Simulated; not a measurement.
**Equation of state of strontium, fcc**

These are results of an electronic-structure code, DFT, PBE, plane waves (420 eV) with PAW, scalar-relativistic, not measurements.

The cell is scaled uniformly from the relaxed one, with fractional coordinates and shape fixed. Energies are extrapolated to zero smearing, pressures are those at the given smearing. Magnetic state: spin not included.

```tsv
V (Å³/atom)	E − E₀ (meV/atom)	P (GPa)
48.435	32.9	1.85
50.637	13.4	1.13
52.838	2.9	0.52
55.040	0.0	0.00
57.242	3.5	-0.43
59.443	12.4	-0.80
61.645	25.8	-1.11
```

Fit a third-order Birch-Murnaghan equation.

V₀ = 54.87 Å³/atom, B₀ = 11.7 GPa, B₀′ = 3.3.

Timing: 7 timed runs behind this (PBE equation of state) took 3.8 to 5.1 s of wall time each (median 4.2 s), on one thread (processor not recorded). The program was a development build.
